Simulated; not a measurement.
## Energy ranking of Ti₃BiO₃ structures

Computed with DFT PBE, scalar-relativistic, plane waves, PAW. Settings: cutoff 420 eV, Γ-centred meshes spaced at most about 0.3 Å⁻¹, and about 0.25 Å⁻¹ or finer for metals (2π included), Gaussian smearing. Spin is collinear in cells that carry moments; the others ran without spin or lost their moments.

The zero of energy is the elements' standard structures at the same level (O₂ as a molecule); no fitted shifts are applied.

Temperature and zero-point effects are left out. Larger cells and other orderings weren't all tried, so the list isn't exhaustive. These runs have no spin–orbit coupling, which can matter for Bi. In P-6m2 an odd number of electrons in the primitive cell allows no gap without spin; a larger cell or a magnetic state could open one. A magnetic state wasn't ruled out in cells without spin, among them P-6m2. Another magnetic order may lie lower.

Invented guesses were relaxed alike, and ends that match in structure, energy and magnetic state were merged. ΔE counts from the first row. Coordination counts O atoms around Bi and Ti (those within 1.25 times the shortest such distance or 1.15 times the sum of covalent radii; a plus sign parts nearer from farther groups; the shortest distance is added where it is long for a bond; a slash parts the counts of unlike sites). The ends were matched against large subsets of the Crystallography Open Database and the Materials Project, so a missing match doesn't prove that a structure is unreported.

```tsv
#	reached from	type and space group	atoms	Å³/atom	coordination	ΔE (meV/atom)	gap on mesh (eV)	moments	in databases
1	a cell proposed by chemical analogy	P-6m2 (No. 187)	7	18.6	Ti 4, Bi 6 from 3.7 Å	0	0.00	none	no match
2	Ca3BN3 type (P4/mmm)	P4/mmm (No. 123)	7	13.0	Ti 4+1/6, Bi 2 from 3.1 Å	38	0.00	none	no match
3	random cell	P4/mmm (No. 123)	7	14.2	Ti 2/2+4, Bi 2+8 from 3.2 Å	124	0.00	parallel, 0.4 μB	no match
```

The lowest: Space group P-6m2 (No. 187), hexagonal, a = 7.261 Å, c = 2.848 Å. Ti is surrounded by 4 O at 2.07 Å, 2 Ti at 2.60 Å, 2 Ti at 2.85 Å and 2 Bi at 3.04 Å; Bi is surrounded by 2 Bi at 2.85 Å, 6 Ti at 3.04 Å and 6 O at 3.68 Å; around O lie 4 Ti at 2.07 Å, 2 O at 2.62 Å, 2 O at 2.85 Å, 2 Ti at 3.34 Å and 2 Bi at 3.68 Å. Its energy over the elements is −1.86 eV/atom. A negative formation energy is needed for stability but isn't enough: competing phases decide. An observed structure of this formula, if there is one, may be missing.

```cif
data_structure
_symmetry_space_group_name_H-M 'P-6m2'
_symmetry_Int_Tables_number 187
_cell_length_a 7.2605
_cell_length_b 7.2605
_cell_length_c 2.8482
_cell_angle_alpha 90.000
_cell_angle_beta 90.000
_cell_angle_gamma 120.000
_cell_volume 130.03
loop_
_atom_site_label
_atom_site_type_symbol
_atom_site_symmetry_multiplicity
_atom_site_Wyckoff_symbol
_atom_site_fract_x
_atom_site_fract_y
_atom_site_fract_z
_atom_site_occupancy
Ti1 Ti 3 k 0.57243 0.78621 0.50000 1
Bi1 Bi 1 a 0.00000 0.00000 0.00000 1
O1 O 3 j 0.45378 0.90756 0.00000 1
```

The second: Space group P4/mmm (No. 123), tetragonal, a = 2.990 Å, c = 10.216 Å. Ti on a site of symmetry 4mm is surrounded by 4 O at 2.16 Å, 1 O at 2.49 Å, 4 Ti at 2.99 Å, 4 Ti at 3.26 Å and 4 Bi at 3.37 Å; Ti on a site of symmetry 4/mmm has 6 O at 2.05–2.11 Å; Bi is surrounded by 4 Bi at 2.99 Å, 2 O at 3.05 Å and 8 Ti at 3.37 Å; O on a site of symmetry 4mm has 5 Ti at 2.05–2.16 Å, 8 O at 2.95–2.99 Å and 1 Bi at 3.05 Å; 1 more site not described. Counting O atoms around Bi and Ti, the first has Ti 4, Bi 6 from 3.7 Å and the second has Ti 4+1/6, Bi 2 from 3.1 Å. Cells relaxed within their symmetry can be saddle points. Some types were kept out of the candidates beforehand, so the set may lack a known form.
